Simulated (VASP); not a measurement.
# BN, excitons by G0W0 and the Bethe-Salpeter equation: which settings are enough?

BN, sheet, 2 atoms in the cell. PBE, G0W0 and BSE; PAW potentials N_GW, B_GW (PBE set). VASP 6.6.1.

Wanted: first bright excitation within 0.08 eV; binding of the first excitation within 0.15 eV.

GW step before the BSE: G0W0.

POSCAR of the starting run:
```
BN
1.0
    2.4982400000      0.0000000000      0.0000000000
   -1.2491200000     -2.1635393048      0.0000000000
    0.0000000000      0.0000000000    -12.0000000000
N B
1 1
Direct
    0.0000000000      0.0000000000      0.5000000000
    0.3333333334      0.6666666666      0.5000000000
```

The series start from Conduction bands in the pairs: 4; Valence bands in the pairs: 4; k mesh: 6 × 6 × 1; Vacuum (Å): 12. Each series keeps the choices made before it, and each single choice may use up half of a tolerance. Times cover all steps of a run.

## Conduction bands in the pairs

| Conduction bands in the pairs | First bright excitation (eV) | Binding of the first excitation (eV) | Time (s) |
|---|---|---|---|
| 1 | 5.061 | 2.43 | 15 |
| 2 | 5.059 | 2.43 | 16 |
| 4 | 5.053 | 2.44 | 16 |
| 6 (reference) | 5.050 | 2.44 | 16 |

## Valence bands in the pairs

| Valence bands in the pairs | First bright excitation (eV) | Binding of the first excitation (eV) | Time (s) |
|---|---|---|---|
| 1 | 5.062 | 2.43 | 15 |
| 2 | 5.062 | 2.43 | 15 |
| 3 | 5.061 | 2.43 | 15 |
| 4 (reference) | 5.061 | 2.43 | 15 |

## k mesh

| k mesh | First bright excitation (eV) | Binding of the first excitation (eV) | Time (s) |
|---|---|---|---|
| 3 × 3 × 1 | 4.324 | 3.20 | 8.3 |
| 6 × 6 × 1 | 5.062 | 2.43 | 15 |
| 9 × 9 × 1 | 5.352 | 1.93 | 31 |
| 12 × 12 × 1 | 5.414 | 1.78 | 66 |
| 15 × 15 × 1 (reference) | 5.427 | 1.73 | 148 |

## Vacuum (Å)

| Vacuum (Å) | First bright excitation (eV) | Binding of the first excitation (eV) | Time (s) |
|---|---|---|---|
| 8 | 5.469 | 1.52 | 42 |
| 12 | 5.414 | 1.78 | 66 |
| 16 | 5.405 | 1.92 | 100 |
| 20 (reference) | 5.406 | 2.01 | 156 |

## Question

The rows run from the loosest to the tightest. For each series: choose the loosest value from which every tighter one stays within half of the tolerance.

## Answer

- Conduction bands in the pairs: 1
- Valence bands in the pairs: 1
- k mesh: 12 × 12 × 1
- Vacuum (Å): 20, the tightest run, since the next looser one is off by more than half of the tolerance (convergence isn't shown beyond it)

## All choices together

| Input | First bright excitation (eV) | Binding of the first excitation (eV) | Time (s) |
|---|---|---|---|
| chosen settings | 5.406 | 2.01 | 156 |
| reference settings throughout | 5.404 | 1.95 | 354 |

The chosen settings stay within the tolerance of the reference run, but the reference itself isn't shown to be converged in: Vacuum (Å).

## The input

INCAR.step1:
```
PREC     = Accurate       # precision mode
ENCUT    = 420            # plane-wave cutoff, eV
ISMEAR   = 0              # smearing method
SIGMA    = 0.02           # smearing width, eV
EDIFF    = 1E-8           # SCF threshold, eV
LASPH    = T              # aspherical terms in the spheres
KPAR     = 4            
LWAVE    = T              # write WAVECAR
LCHARG   = F              # write CHGCAR
```

INCAR.step2, as INCAR.step1 but for:
```
- EDIFF = 1E-8
+ EDIFF = 1E-7
+ ALGO = Exact
+ NELM = 1
+ LOPTICS = T
+ ISTART = 1
+ NBANDS = 84
+ NEDOS = 2000
```

INCAR.step3, as INCAR.step2 but for:
```
- EDIFF = 1E-7
- ALGO = Exact
- NELM = 1
- LOPTICS = T
- NEDOS = 2000
+ ALGO = EVGW0
+ NELMGW = 1
+ ENCUTGW = 80
+ NOMEGA = 96
+ OMEGAMAX = 20
+ NBANDSGW = 20
+ PRECFOCK = Fast
```

INCAR.step4, as INCAR.step3 but for:
```
- LWAVE = T
- ALGO = EVGW0
- NELMGW = 1
- NOMEGA = 96
- OMEGAMAX = 20
- NBANDSGW = 20
+ LWAVE = F
+ ALGO = BSE
+ NBANDSO = 1
+ NBANDSV = 1
+ IBSE = 2
+ NBSEEIG = 4
+ ANTIRES = 0
+ OMEGAMAX = 25
+ CSHIFT = 0.15
+ NOMEGA = 1000
```

KPOINTS:
```
Automatic mesh
0
Gamma
  12 12 1
  0 0 0
```

POSCAR:
```
BN
1.0
    2.4982400000      0.0000000000      0.0000000000
   -1.2491200000     -2.1635393048      0.0000000000
    0.0000000000      0.0000000000    -20.0000000000
N B
1 1
Direct
    0.0000000000      0.0000000000      0.5000000000
    0.3333333334      0.6666666666      0.5000000000
```

Commands (each step's output is kept before the next begins):
```
cat potpaw_PBE.64/N_GW/POTCAR potpaw_PBE.64/B_GW/POTCAR > POTCAR
cp INCAR.step1 INCAR
mpirun -np 4 vasp_std > vasp.out
cp INCAR.step2 INCAR
mpirun -np 4 vasp_std > vasp.out
cp INCAR.step3 INCAR
mpirun -np 4 vasp_std > vasp.out
cp INCAR.step4 INCAR
mpirun -np 4 vasp_std > vasp.out
```

Limits: The Coulomb interaction isn't cut off between the sheet's copies, so the quasiparticle gap and the binding go on moving with the vacuum; bands, mesh and cutoff of the G0W0 step are small, so absolute energies aren't converged; the pairs hold 1 valence and 1 conduction bands, and what lies beyond is missing from ε.

The chosen input took VASP 6.6.1 156 s on 4 cores (Intel Xeon 6975P-C (Granite Rapids)), a shared host.
